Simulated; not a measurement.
## Ionic part of the dielectric constant of Rb$_{2}$O at 2.1 GPa, mode by mode

The calculation used DFT LDA, scalar-relativistic, plane waves, PAW. Settings: 420 eV plane-wave cutoff, Γ-centred 8×8×8 mesh, fixed occupations. No spin polarisation. Phonons by linear response, acoustic sum rule imposed.

Symmetry: Fm-3m, No. 225, cubic system. The conventional cell has a = 6.419 Å, b = 6.419 Å, c = 6.419 Å, α = 90.00°, β = 90.00°, γ = 90.00°. O (site symmetry m-3m) has 8 Rb at 2.78 Å as nearest neighbours. Rb (site symmetry -43m) has 4 O at 2.78 Å as nearest neighbours.

The cell is the ideal cubic antifluorite prototype.

The primitive cell has V = 66.12 Å³ and ε∞,yy = 3.748. Each polar mode adds Δε = (4.92064×10⁷/V)·S/ν² along y, with S its oscillator strength in e²/amu, ν in cm⁻¹ and V in Å³.

Question: From these modes, find each Δε and ε0,yy.
| ν (cm⁻¹) | S_yy (e²/amu) |
| --- | --- |
| 225.1 | 0.3192 |

Answer:
| ν (cm⁻¹) | Δε |
| --- | --- |
| 225.1 | 4.69 |

The sum is 4.691, so ε0,yy = 8.44; the run's tensor has 8.44.

Question: Where do the longitudinal modes lie for a wave vector along y?

Answer: At 338 cm⁻¹. The Lyddane–Sachs–Teller product Π(ν_LO/ν_TO)² = 2.25 matches ε0/ε∞ = 2.25.

The LDA phonon run behind this took 2.3 min on one thread (processor not recorded). Command: `dft run input.yaml --threads 1 --pin off --max-ram 1228MiB --backend cpu --events-out ev --progress --plain --runs-dir out`. The program was a development build.
